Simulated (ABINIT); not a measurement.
# AlCl2 (C2/m) in ABINIT: optical spectrum with LDA

Aim: the optical spectrum of AlCl2 with LDA.

Program: ABINIT 10.8.3 (patched build). These are calculated values, not measurements. Logs are shortened: lines on timing, memory, paths and dates and some standing lists are left out, and cuts for length are marked. The log counts tension as positive stress, the text compression.

## (1) The crystal as given

Symmetry: C2/m, No. 12, monoclinic system. The conventional cell has a = 7.258 Å, b = 3.549 Å, c = 6.306 Å, α = 90.00°, β = 96.41°, γ = 90.00°. Around Al (site symmetry 2/m) lie 4 Cl at 2.47 Å. Cl (site symmetry m) is surrounded by 2 Al at 2.47 Å.

The cell was built by a generator and needn't be a form met in nature.

## (2) Optical spectrum, LDA

Contents of run.abi:

```
# Datasets
ndtset 3

# Pseudopotentials
pp_dirpath "./"
pseudos "Al.upf, Cl.upf"

# Structure
structure "poscar:POSCAR"
natom 3
chkprim 0
chksymtnons 0
tolsym 1.0e-6

# Plane-wave basis
ecut 22.0

# k points
ngkpt 8 8 6
nshiftk 1
shiftk 0.0 0.0 0.0
istwfk *1

# Exchange and correlation
ixc 7

# Bands and occupations
occopt 3
tsmear 0.05 eV

# SCF cycle
nstep 80

# Output
iomode 3
prteig 0
prtebands 0

# Dataset 1: ground state
nband1 13
tolvrs1 1.0e-12
prtden1 1
prtwf1 0
kptopt1 1

# Dataset 2: empty bands at fixed density
iscf2 -3
getden2 1
nband2 18
nbdbuf2 4
tolwfr2 1.0e-12
nstep2 120
prtden2 0
kptopt2 1

# Dataset 3: wave functions and velocity matrix elements in the full zone
optdriver3 8
wfk_task3 "wfk_optics_fullbz"
getwfk3 2
nband3 14
kptopt3 1
prtevk3 1
inclvkb3 2
```

Contents of POSCAR:

```
AlCl2
1.0
    3.6291165000     -1.7745526100      0.0000000000
    3.6291165000      1.7745526100      0.0000000000
   -0.7044180500      0.0000000000      6.2664209500
Al Cl
1 2
Direct
    0.0000000000      0.0000000000      0.0000000000  Al
    0.6457740100      0.6457740100      0.2332280000  Cl
    0.3542259900      0.3542259900      0.7667720000  Cl
```

Contents of optic.abi:

```
&FILES
 ddkfile_1 = 'runo_DS3_1_EVK.nc',
 ddkfile_2 = 'runo_DS3_2_EVK.nc',
 ddkfile_3 = 'runo_DS3_3_EVK.nc',
 wfkfile = 'runo_DS3_WFK.nc'
/
&PARAMETERS
 broadening = 0.003675,
 domega = 0.002,
 maxomega = 0.8,
 scissor = 0.000000,
 tolerance = 0.002
/
&COMPUTATIONS
 num_lin_comp = 3,
 lin_comp = 11,22,33,
 num_nonlin_comp = 0
/
```

Potentials or basis: PseudoDojo NC SR LDA v0.4.1 standard.

On the command line:

```console
> abinit run.abi > log 2>&1
> optic optic.abi > optic.log 2>&1
```

run.abo:

```text
.Version 10.8.3 of ABINIT
 DATASET    1 : space group C2/m (# 12); Bravais mC (1-face-center monocl.)
================================================================================
 Values of the parameters that define the memory need for DATASET  1.
     intxc =       0    ionmov =       0      iscf =       7    lmnmax =       6
     lnmax =       6     mgfft =      54  mpssoang =       3    mqgrid =    3001
     natom =       3  nloc_mem =       1    nspden =       1   nspinor =       1
    nsppol =       1      nsym =       4    n1xccc =    2501    ntypat =       2
    occopt =       3   xclevel =       1
       mpw =        2708          nfft =       69984          nkpt =         114
================================================================================
================================================================================
[... 13 lines left out ...]
 DATASET    3 : space group C2/m (# 12); Bravais mC (1-face-center monocl.)
================================================================================
 Values of the parameters that define the memory need for DATASET  3.
     intxc =       0    ionmov =       0      iscf =       7    lmnmax =       6
     lnmax =       6     mgfft =      54  mpssoang =       3    mqgrid =    3001
     natom =       3  nloc_mem =       1    nspden =       1   nspinor =       1
    nsppol =       1      nsym =       4    n1xccc =    2501    ntypat =       2
    occopt =       3   xclevel =       1
       mpw =        2708          nfft =       69984          nkpt =         114
================================================================================
================================================================================

--------------------------------------------------------------------------------
------------- Echo of variables that govern the present computation ------------
--------------------------------------------------------------------------------
 -outvars: echo values of preprocessed input variables --------
            acell      1.0000000000E+00  1.0000000000E+00  1.0000000000E+00 Bohr
              amu      2.69815390E+01  3.54527000E+01
          chkprim           0
      chksymtnons           0
             ecut      2.20000000E+01 Hartree
           getden1          0
           getden2          1
           getden3          0
           getwfk1          0
           getwfk2          0
           getwfk3          2
             iscf1          7
             iscf2         -3
             iscf3          7
                       outvar_i_n : Printing only first  50 k-points.
              ixc           7
           jdtset        1    2    3
                       outvar_i_n : Printing only first  50 k-points.
         kptrlatt        8    0    0      0    8    0      0    0    6
          kptrlen      5.36546949E+01
            natom           3
            nband1         13
            nband2         18
            nband3         14
           nbdbuf1          0
           nbdbuf2          4
           nbdbuf3          0
           ndtset           3
            ngfft          36      36      54
             nkpt         114
            nstep1         80
            nstep2        120
            nstep3         80
             nsym           4
           ntypat           2
                       prtocc : prtvol=0, do not print more k-points.
                       prtocc : prtvol=0, do not print more k-points.
                       prtocc : prtvol=0, do not print more k-points.
           occopt           3
        optdriver1          0
        optdriver2          0
        optdriver3          8
           prtden1          1
           prtden2          0
           prtden3          1
        prtebands           0
           prteig           0
           prtevk1          0
           prtevk2          0
           prtevk3          1
            prtwf1          0
            prtwf2          1
            prtwf3          1
            rprim      6.8580362640E+00 -3.3534184289E+00  0.0000000000E+00
                       6.8580362640E+00  3.3534184289E+00  0.0000000000E+00
                      -1.3311571926E+00  0.0000000000E+00  1.1841819385E+01
          spgroup          12
           tolsym      1.00000000E-06
           tolvrs1     1.00000000E-12
           tolvrs2     0.00000000E+00
           tolvrs3     0.00000000E+00
           tolwfr1     0.00000000E+00
           tolwfr2     1.00000000E-12
           tolwfr3     0.00000000E+00
           tsmear      1.83746611E-03 Hartree
            typat      1  2  2
         wfk_task1          0
         wfk_task2          0
         wfk_task3          7
                       outvars : Printing only first  50 k-points.
           xangst      0.0000000000E+00  0.0000000000E+00  0.0000000000E+00
                       4.5228882170E+00 -9.7349832178E-17  1.4615048253E+00
                       2.0309267330E+00  1.5433029123E-16  4.8049161247E+00
            xcart      0.0000000000E+00  0.0000000000E+00  0.0000000000E+00
                       8.5470200281E+00 -1.8396452122E-16  2.7618438516E+00
                       3.8378953072E+00  2.9164198335E-16  9.0799755336E+00
             xred      0.0000000000E+00  0.0000000000E+00  0.0000000000E+00
                       6.4577401000E-01  6.4577401000E-01  2.3322800000E-01
                       3.5422599000E-01  3.5422599000E-01  7.6677200000E-01
            znucl       13.00000   17.00000
[... 205 lines left out ...]

 getcut: wavevector=  0.0000  0.0000  0.0000  ngfft=  36  36  54
         ecut(hartree)=     22.000   => boxcut(ratio)=   2.14652
--------------------------------------------------------------------------------

================================================================================

--- !BeginCycle
iteration_state: {dtset: 2, }
solver: {iscf: -3, nstep: 120, nline: 4, wfoptalg: 0, }
tolerances: {tolwfr: 1.00E-12, }
...

     iter   Etot(hartree)      deltaE(h)  residm     vres2
 Non-SCF case, kpt    1 (  0.00000  0.00000  0.00000), residuals and eigenvalues=
  6.33E-13  5.65E-13  4.86E-13  7.40E-13  8.59E-13  4.82E-13  5.54E-13  6.18E-13
  6.29E-13  3.85E-13  5.15E-13  4.78E-13  7.48E-13  4.65E-13  1.07E-12  5.90E-11
  8.00E-10  1.00E-05
 -5.2765E-01 -5.0462E-01 -1.6120E-01 -6.2766E-02 -5.7288E-02 -5.1892E-02
 -5.0581E-02 -4.1048E-02  7.1223E-02  1.5364E-01  2.3536E-01  2.9134E-01
  3.0223E-01  3.3642E-01  3.5437E-01  3.7482E-01  3.8326E-01  4.4488E-01
 prteigrs : prtvol=0 or 1, do not print more k-points.

--- !ResultsGS
iteration_state: {dtset: 2, }
comment   : Summary of ground state results
lattice_vectors:
- [  6.8580363,  -3.3534184,   0.0000000, ]
- [  6.8580363,   3.3534184,   0.0000000, ]
- [ -1.3311572,   0.0000000,  11.8418194, ]
lattice_lengths: [   7.63401,    7.63401,   11.91640, ]
lattice_angles: [ 95.760,  95.760,  52.115, ] # degrees, (23, 13, 12)
lattice_volume:   5.4467313E+02
convergence: {deltae:  0.000E+00, res2:  0.000E+00, residm:  9.999E-13, diffor:  0.000E+00, }
etotal    :  -3.52424574E+01
entropy   :   0.00000000E+00
fermie    :   1.11931955E-01
cartesian_stress_tensor: null
pressure_GPa: null
xred      :
- [  0.0000E+00,   0.0000E+00,   0.0000E+00, Al]
- [  6.4577E-01,   6.4577E-01,   2.3323E-01, Cl]
- [  3.5423E-01,   3.5423E-01,   7.6677E-01, Cl]
cartesian_forces: null
force_length_stats: {min: null, max: null, mean: null, }
...

 Integrated electronic density in atomic spheres:
 ------------------------------------------------
 Atom  Sphere_radius  Integrated_density
    1        2.00000          0.80633276
    2        2.00000          5.02096935
    3        2.00000          5.02096935
================================================================================

 ----iterations are completed or convergence reached----

 Mean square residual over all n,k,spin=   57.745E-14; max=  99.990E-14
 reduced coordinates (array xred) for    3 atoms
       0.000000000000      0.000000000000      0.000000000000
       0.645774010000      0.645774010000      0.233228000000
       0.354225990000      0.354225990000      0.766772000000

 cartesian coordinates (angstrom) at end:
    1      0.00000000000000     0.00000000000000     0.00000000000000
    2      4.52288821695893    -0.00000000000000     1.46150482532660
    3      2.03092673304107     0.00000000000000     4.80491612467340
 length scales=  1.000000000000  1.000000000000  1.000000000000 bohr
              =  0.529177210544  0.529177210544  0.529177210544 angstroms
 Eigenvalues (hartree) for nkpt= 114  k points:
 kpt#   1, nband= 18, wtk=  0.00260, kpt=  0.0000  0.0000  0.0000 (reduced coord)
  -0.52765   -0.50462   -0.16120   -0.06277   -0.05729   -0.05189   -0.05058   -0.04105
   0.07122    0.15364    0.23536    0.29134    0.30223    0.33642    0.35437    0.37482
   0.38326    0.44488
      occupation numbers for kpt#   1
   2.00000    2.00000    2.00000    2.00000    2.00000    2.00000    2.00000    2.00000
   2.00000    0.00000    0.00000    0.00000    0.00000    0.00000    0.00000    0.00000
   0.00000    0.00000
 prteigrs : prtvol=0 or 1, do not print more k-points.

--- !EnergyTerms
iteration_state     : {dtset: 2, }
comment             : Components of total free energy in Hartree
kinetic             :  1.18592772824107E+01
hartree             :  7.00661125959445E+00
xc                  : -9.94675312250164E+00
Ewald energy        : -2.46832857492424E+01
psp_core            :  5.72558453912273E-01
local_psp           : -2.49995994295069E+01
non_local_psp       :  4.94967793064794E+00
internal            : -3.52415133746857E+01
'-kT*entropy'       : -9.44204156436193E-04
total_energy        : -3.52424575788421E+01
...

--- !EnergyTermsDC
iteration_state     : {dtset: 2, }
comment             : '"Double-counting" decomposition of free energy'
band_energy         : -3.03876030222484E+00
Ewald energy        : -2.46832857492424E+01
psp_core            :  5.72558453912273E-01
xc_dc               : -8.09202560427292E+00
internal            : -3.52415132018279E+01
'-kT*entropy'       : -9.44204156436193E-04
total_energy_dc     : -3.52424574059844E+01
...

================================================================================
== DATASET  3 ==================================================================

--- !DatasetInfo
iteration_state: {dtset: 3, }
dimensions: {natom: 3, nkpt: 114, mband: 14, nsppol: 1, nspinor: 1, nspden: 1, mpw: 2708, }
cutoff_energies: {ecut:  22.0, pawecutdg:  -1.0, }
electrons: {nelect:   1.70000000E+01, charge:   0.00000000E+00, occopt:   3.00000000E+00, tsmear:   1.83746611E-03, }
meta: {optdriver: 8, wfk_task: 7, }
...

 mkfilename : getwfk/=0, take file _WFK from output of DATASET   2.

 Exchange-correlation functional for the present dataset will be:
  LDA: Perdew-Wang 92 LSD fit to Ceperley-Alder data - ixc=7
  J.P.Perdew and Y.Wang, PRB 45, 13244 (1992)

--------------------------------------------------------------------------------

 Computation of velocity matrix elements (DDK)

 Parameters extracted from the Abinit header:
    ecut:     22.0
    nkpt:    384
    mband:   18
    nsppol:  1
    nspinor: 1
    useylm:  0
    inclvkb: 2
    bmin: 1, bmax: 18
    Computing diagonal and off-diagonal matrix elements
    Between band index bmin: 1, bmax: 18

== END DATASET(S) ==============================================================
================================================================================

 -outvars: echo values of variables after computation  --------
            acell      1.0000000000E+00  1.0000000000E+00  1.0000000000E+00 Bohr
           etotal1    -3.5242457406E+01
           etotal2    -3.5242457406E+01
           etotal3     0.0000000000E+00
            fcart1    -0.0000000000E+00 -1.4456028966E-19 -0.0000000000E+00
                       3.3086432521E-03 -5.4965278663E-20 -4.7130389131E-03
                      -3.3086432521E-03  1.9952556833E-19  4.7130389131E-03
            fcart3     0.0000000000E+00  0.0000000000E+00  0.0000000000E+00
                       0.0000000000E+00  0.0000000000E+00  0.0000000000E+00
                       0.0000000000E+00  0.0000000000E+00  0.0000000000E+00
            rprim      6.8580362640E+00 -3.3534184289E+00  0.0000000000E+00
                       6.8580362640E+00  3.3534184289E+00  0.0000000000E+00
                      -1.3311571926E+00  0.0000000000E+00  1.1841819385E+01
           strten1     1.0317375272E-04  8.7350926940E-05  8.9490938276E-05
                       0.0000000000E+00 -3.2171120252E-05  0.0000000000E+00
           strten3     0.0000000000E+00  0.0000000000E+00  0.0000000000E+00
                       0.0000000000E+00  0.0000000000E+00  0.0000000000E+00
           xangst      0.0000000000E+00  0.0000000000E+00  0.0000000000E+00
                       4.5228882170E+00 -9.7349832178E-17  1.4615048253E+00
                       2.0309267330E+00  1.5433029123E-16  4.8049161247E+00
             xred      0.0000000000E+00  0.0000000000E+00  0.0000000000E+00
                       6.4577401000E-01  6.4577401000E-01  2.3322800000E-01
                       3.5422599000E-01  3.5422599000E-01  7.6677200000E-01
 Calculation completed.
```

It took 5.6 min on 1 thread of Arm Neoverse V1, shared host; peak memory 0.37 GiB.

Results:

```yaml
Free_energy: -958.9961 eV
Pressure: -2.7 GPa
Largest_force: 0.296 eV/Å
Band_gap_on_the_k_mesh: none (metal or under the smearing width)
```

Forces on the atoms (eV/Å):
```
Al   0.000  0.000  0.000
Cl   0.170  0.000 -0.242
Cl  -0.170  0.000  0.242
```

Stress tensor (GPa, compression positive):
```
-3.04  0.00  0.95
 0.00 -2.57  0.00
 0.95  0.00 -2.63
```

Dielectric function (mean over the directions given):
| energy (eV) | real part | imaginary part |
| --- | --- | --- |
| 0.33 | 4.43 | 0.02 |
| 1.31 | 5.16 | 0.29 |
| 2.29 | 3.62 | 0.70 |
| 3.37 | 4.95 | 1.16 |
| 4.35 | 5.68 | 2.65 |
| 5.44 | 3.50 | 3.24 |
| 6.42 | 1.70 | 5.86 |
| 7.51 | 1.68 | 2.11 |
| 8.49 | 1.83 | 4.31 |
| 9.58 | 0.08 | 4.67 |
| 10.56 | -0.75 | 3.34 |
| 11.65 | -1.09 | 1.81 |
| 12.63 | -0.61 | 1.28 |
| 13.71 | -0.53 | 1.01 |
| 14.69 | -0.64 | 0.63 |
| 15.78 | -0.35 | 0.23 |
| 16.76 | -0.08 | 0.11 |
| 17.85 | 0.11 | 0.04 |
| 18.83 | 0.27 | 0.02 |
| 19.92 | 0.39 | 0.01 |

Caveat: the intraband (Drude) term is left out; spectra need much finer meshes, so this one isn't converged; independent-particle spectra lack excitons; an odd number of electrons without spin polarisation forces a metal; a magnetic or distorted state may lie lower.
